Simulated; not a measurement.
Structure search: one Ho2Sb2N candidate

Theory: DFT PBE, scalar-relativistic, plane waves, PAW, and for the lanthanide a 4f-in-core norm-conserving potential. Cutoff 690 eV, Gaussian smearing, Γ-centred meshes. Cell and atoms relax first on a coarse mesh, the cell is then made exact in the group found at 0.06 to 0.08 Å, and last on a converged mesh; the steps can't lower the symmetry of their start. No spin polarisation.

A trial structure of Ho2Sb2N was built thus: random cell by space group and Wyckoff sites (P-3m1, No. 164). The dimensions are guesses.

```cif
data_structure
_symmetry_space_group_name_H-M 'P-3m1'
_symmetry_Int_Tables_number 164
_cell_length_a 4.7485
_cell_length_b 4.7485
_cell_length_c 6.2908
_cell_angle_alpha 90.000
_cell_angle_beta 90.000
_cell_angle_gamma 120.000
_cell_volume 122.84
loop_
_atom_site_label
_atom_site_type_symbol
_atom_site_symmetry_multiplicity
_atom_site_Wyckoff_symbol
_atom_site_fract_x
_atom_site_fract_y
_atom_site_fract_z
_atom_site_occupancy
Ho1 Ho 2 d 0.33333 0.66667 0.41620 1
Sb1 Sb 2 d 0.33333 0.66667 0.02042 1
N1 N 1 b 0.00000 0.00000 0.50000 1
```

Formation energies are uncorrected and refer to the elements' standard structures at the same level (N₂ as a molecule).

Problem. Which structure results?

Solution. The symmetry stays P-3m1 (No. 164). The volume per atom shrinks by 1.9 %, from 24.6 to 24.1 Å³. The shortest distance goes from 2.49 Å (Ho–Sb) to 2.40 Å (Ho–N). The ratio c/a of the conventional cell changes by a factor of 2.55. The end is written in a standard setting, so origin, axes and order of atoms can differ from the start's. Conventional cell: a = 3.455 Å, c = 11.654 Å. Around Ho lie 3 N at 2.40 Å and 3 Sb at 3.24 Å; Sb has 3 Ho at 3.24 Å and 6 Sb at 3.46 Å; N has 6 Ho at 2.40 Å.

```
Ho Sb N
1.0
     3.45534    0.00000    0.00000
    -1.72767    2.99241    0.00000
     0.00000    0.00000   11.65409
Ho Sb N
2 2 1
Direct
  0.33333 0.66667 0.38554
  0.66667 0.33333 0.61446
  0.33333 0.66667 0.83357
  0.66667 0.33333 0.16643
  0.00000 0.00000 0.50000
```

Problem. Give its energy and gap.

Solution. The formation energy is −0.90 eV/atom and the gap on the 12×12×4 mesh of the 5-atom cell is 0 eV (a metal).

Whether it is stable depends on the other phases of the system, which aren't compared here.

The last run used Gaussian smearing of 0.10 eV. Spin–orbit coupling, which can matter for Sb, is left out. Symmetry constrained the relaxation, so the result can be a saddle point.

The lanthanide is trivalent by construction, without f bands, f moments or other valences. The reference runs of the other elements, and any phases without the lanthanide, used 420 eV, which shifts energies against them by under 10 meV/atom. The lanthanide's reference is the lowest of its hcp, dhcp and fcc cells.

Timing: 3 of the runs behind this (inputs of 5 atoms; 1 unconverged or failed) lasted 82 s to 4.2 min of wall time each, on one thread of Arm Neoverse V1. Launch command: `dft run input.yaml --threads 1 --pin off --max-ram 2816MiB --backend cpu --events-out ev --progress --plain --runs-dir out`. The hosts were shared, so the times are rough. The program was a development build.
